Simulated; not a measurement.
# Two states of Ca2Ti2N3

```
CELL_PARAMETERS angstrom
3.99001 0.03263 -0.00003
0.02995 3.63265 -0.00433
-0.00006 -0.00904 7.65498
ATOMIC_POSITIONS crystal
Ca 0.26070 0.74806 0.84664
Ca 0.74697 0.25727 0.14763
Ti 0.24046 0.75076 0.41499
Ti 0.74240 0.24799 0.58005
N 0.23709 0.24854 0.52510
N 0.74554 0.75747 0.47887
N 0.25970 0.74915 0.15728
```

Single point with r2SCAN, with U = 6.2 eV and J = 0.51 eV on Ti d (all-electron-ortho-atomic projectors). Cutoff 500 eV, PAW datasets, 5×5×3 (shifted by 0.5, 0.5, 0 steps) k mesh, fermi-dirac filling (width 0.0552 eV). The cell carries a charge of +1 e on a uniform background.

State A: Ti4 down (collinear spin). State B: no moments (no spin polarisation).

Task: Which state is lower, and how do they differ?

Result: State A is lower by 49.2 meV an atom at zero smearing.

```
state  free energy (meV/atom)  largest moment in a small sphere (μB)  net moment (μB/cell)  gap on mesh (eV)  pressure (GPa)  largest force (eV/Å)
    A                     0.0                                   0.51                  0.00              0.07             n/a                  2.63
    B                    49.5                                   0.00                  0.00              1.28             n/a                  2.66
```

Origin: a cell with a point defect, so it need not be a known compound. Caveats: an odd or shifted mesh can miss the band edges, so this level's true gap may be smaller; atoms or cell far from equilibrium; charged cell with a uniform background; the gap is not wide against the smearing.

Run times: of two timed runs behind this (inputs of 7 atoms), the shorter needed 2.1 min of wall time and the longer 4.9 min, on one thread (processor not recorded). The program was a development build.
